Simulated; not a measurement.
**NaLu2S4, settings compared**

The command:

```bash
dft run input.yaml --threads 1 --pin off --max-ram 2560MiB --backend cpu --events-out ev --progress --plain --runs-dir out
```

Input:

```yaml
crystal:
  lattice:
    - [5.770363, 3.369028, 0.084901]
    - [-1.97478, 3.457928, -0.012316]
    - [0.108324, -2.266924, 6.842542]
  atoms:
    - { symbol: Lu, position: [0.266839, 0.799543, 0.499036] }
    - { symbol: Lu, position: [0.753928, 0.295324, 0.475787] }
    - { symbol: Na, position: [0.481229, 0.532125, 0.007183] }
    - { symbol: S, position: [0.114426, 0.41265, 0.739401] }
    - { symbol: S, position: [0.609645, 0.87322, 0.719039] }
    - { symbol: S, position: [0.375192, 0.161908, 0.264527] }
    - { symbol: S, position: [0.906682, 0.617861, 0.276264] }
kpoints:
  mp_grid: { grid: [3, 5, 3], shift: [0.5, 0.5, 0.0] }
magnetization:
  spin_polarized: true
scf:
  occupations: { method: cold, width: 0.0117 }
hamiltonian:
  pseudopotentials: { kind: paw }
  xc: pbe
total_charge: -1
basis:
  ecutwfc: 420
output:
  forces: true
  stress: true
  eigenvalues: true
```

Origin of the cell: a cell with a point defect, so it need not be a known compound.

Output of this run (shortened):

```
Pseudopotentials: kind: paw
Pseudopotential: Lu, paw, valence charge 25, recommended cutoff 420 eV (normal), Lu.paw
Pseudopotential: Na, paw, valence charge 9, recommended cutoff 420 eV (normal), Na.paw
Pseudopotential: S, paw, valence charge 6, recommended cutoff 420 eV (normal), S.paw
Functional definition: PBE
  exchange = pbe_x(kappa = kappa, mu = beta*pi^2/3)
  correlation = pbe_c(beta = beta)
Crystal: 7 atoms, lattice volume = 182.239 Å³
Basis set: ecut = 420 eV, 3545 PW (Γ), exchange–correlation on 90×54×100 points (8 copies of the dense FFT grid, shifted against one another)
Bands: 51, of which v1, the nominal top of the filled ones, is band 42 counted from 1 (41 counted from 0)
Symmetry: 1 space group operations
Space group: P1 (ITA 1), of the structure as read, at distance tolerance 5.7e-5 Å
[… 8 lines left out …]
Initial density: superposition of atomic densities (chi_scale 0.1, normalization cell, long waves kept (reshape's long-wave potential 0.09 eV rms))
Functional: x = pbe(κ = 0.804, μ = 0.219515), c = pbe(β = 0.066725)
SCF iter   1: F=—  HF=-34565.035798 eV  Δρ=1.57e-2  dr2=1.59e0  dr2_m=0.00e0  M=0.000 μB ∫|m|=0.000 μB
SCF iter   2: F=—  HF=-34563.955976 eV  S|Δr|=    0.00e0  Δρ=1.12e-2  dr2=7.02e-1  dr2_m=1.19e-2  M=0.626 μB ∫|m|=0.626 μB
SCF iter   3: F=—  HF=-34564.805355 eV  Δρ=1.13e-2  dr2=7.91e-1  dr2_m=1.12e-2  M=0.000 μB ∫|m|=0.045 μB  defer=6
SCF iter   4: F=—  HF=-34564.741205 eV  Δρ=8.04e-3  dr2=4.34e-1  dr2_m=0.00e0  M=0.000 μB ∫|m|=0.000 μB  defer=61
SCF iter   5: F=—  HF=-34564.709607 eV  S|Δr|=    0.00e0  Δρ=5.98e-3  dr2=2.46e-1  dr2_m=0.00e0  M=0.000 μB ∫|m|=0.000 μB  defer=83
[… 5 lines left out …]
SCF iter  11: F=—  HF=-34564.710862 eV  S|Δr|=    0.00e0  Δρ=4.30e-5  dr2=1.68e-5  dr2_m=0.00e0  M=0.000 μB ∫|m|=0.000 μB  defer=80
SCF iter  12: F=—  HF=-34564.710858 eV  S|Δr|=    0.00e0  Δρ=1.71e-5  dr2=4.57e-6  dr2_m=0.00e0  M=0.000 μB ∫|m|=0.000 μB  defer=80
SCF iter  13: F=—  HF=-34564.710864 eV  S|Δr|=    0.00e0  Δρ=5.96e-6  dr2=4.65e-7  dr2_m=0.00e0  M=0.000 μB ∫|m|=0.000 μB  defer=80
SCF iter  14: F=-34564.710865 eV  HF=-34564.710865 eV  S|Δr|=    0.00e0  Δρ=2.19e-6  dr2=6.32e-8  dr2_m=0.00e0  M=0.000 μB ∫|m|=0.000 μB
SCF iter  15: F=-34564.710865 eV  HF=-34564.710865 eV  S|Δr|=    0.00e0  Δρ=7.35e-7  dr2=6.73e-9  dr2_m=0.00e0  M=0.000 μB ∫|m|=0.000 μB
SCF 1 converged in 15 iterations: F = -34564.710865 eV  dr2 = 6.73e-9
this state was not tested for a lower state beside it, because cold or Methfessel-Paxton smearing, or corrected tetrahedra, fill the levels in a way that the test cannot read (fill_not_monotonic; see scf.lower_state_search)
SCF converged after 15 iterations
an eigenvalue changed by more than its tolerance at an iteration that met the thresholds in force, so the SCF went on 1 time: the last check found none over its tolerance
Magnetization: 0.0000 μB (42.0000 up, 42.0000 down)
Absolute magnetization: 0.0000 μB (∫|ρ↑−ρ↓|)
Spin contamination: 0.0000 ħ² per cell (⟨S²⟩ above its minimum at these occupations)
Per-site moments (μB) at R_I (Å): [(0.0, 1.061987), (0.0, 1.029172), (0.0, 1.160355), (0.0, 1.161529), (0.0, 1.061987), (0.0, 1.106412), (0.0, 1.029172)]
Free energy (F): -34564.710865 eV
Harris-Foulkes:  -34564.710865 eV  (|F-HF|=7.64e-10)
Internal energy: -34564.710865 eV  (E = F + TS)
E sigma→0 (E₀):  -34564.710865 eV
Fermi energy:    6.848008 eV
--- Per-component energies (eV) ---
  E_band       = -536.223370
  E_kinetic    = 1393.191596
  E_local      = -19928.996349  (includes V_loc(G=0)·N_el)
  E_nonlocal   = 1382.860312
  E_hartree    = 8449.939262
  E_xc         = -873.768391
  E_vxc        = -929.171431  (∫ρ·V_xc dr)
  E_paw        = -17413.005113  (= ΣΔE_a)
  E_vpaw       = 646.012452  (= ΣTr[D̂ρ^β])
  E_aug_tail   = 0.000050  (compensation charges beyond the density's cutoff)
  E_ewald      = -7574.932232
  E_smearing   = -0.000000  (= −TS)
[… 6 lines left out …]
  atom   3  Na     0.103474     0.031898    -0.313650
  atom   4  S      0.308467    -0.006940    -1.543982
  atom   5  S      0.316776     0.278371    -0.506563
  atom   6  S      0.442684     0.321397     0.557938
  atom   7  S     -0.910396     0.593362    -0.066962
  max |Σ_I F_I| component: 2.59e-5 eV/Å
--- Stress (GPa, compression-positive) ---
       -4.596188       0.920069       0.910329
        0.920069      -4.504306      -0.982818
        0.910329      -0.982818      -5.384036
  P = ⅓ Tr σ = -4.8282 GPa (-48.282 kbar)
```

The same input was run again with these changes:

1. `kpoints.mp_grid.grid` [3, 5, 3] → [4, 6, 4]; `scf.occupations.method` cold → fermi_dirac; `scf.occupations.width` 0.0117 → 0.15
2. `scf.occupations.width` 0.0117 → default; `scf.occupations.method` cold → tetrahedron_uncorrected; `accuracy` default → low
3. `magnetization` { spin_polarized: true } → { spin_polarized: true } (starts: random); typed moments: Lu1 -4, Lu2 -4, Na3 1, S4 -1, S5 4, S6 -0.5, S7 -4
4. `scf.convergence.dr2_threshold` default → 1.0e-05

```tsv
run	end	SCF iterations	P (GPa)	max force component (eV/Å)	gap on mesh (eV)	moment (μB)	ΔE(σ→0) (meV/atom)
base	converged	15	–	1.544	2.20	0.00	0
1	converged	15	–	1.544	2.28	0.00	0.39
2	converged	14	–	1.544	2.20	0.00	0.00
3	converged	13	–	1.544	2.20	0.00	0.00
4	converged	14	–	1.544	2.20	0.00	0.00
```

Energies are compared only where functional, datasets, charge and starting cell are the same.

Caveats of the base run: charged cell with a uniform background, whose pressure depends on convention; no spin-orbit coupling, though heavy elements are present; spin is on but no moment was typed.

Run 3: a starting moment was lost; typed moments were cut to what the open shells hold.
Run 4: the SCF threshold is loose for forces.

The base run took 58 s on 1 thread of Arm Neoverse V1, with other jobs on the host, peak memory 0.56 GiB, from the program's own first density.
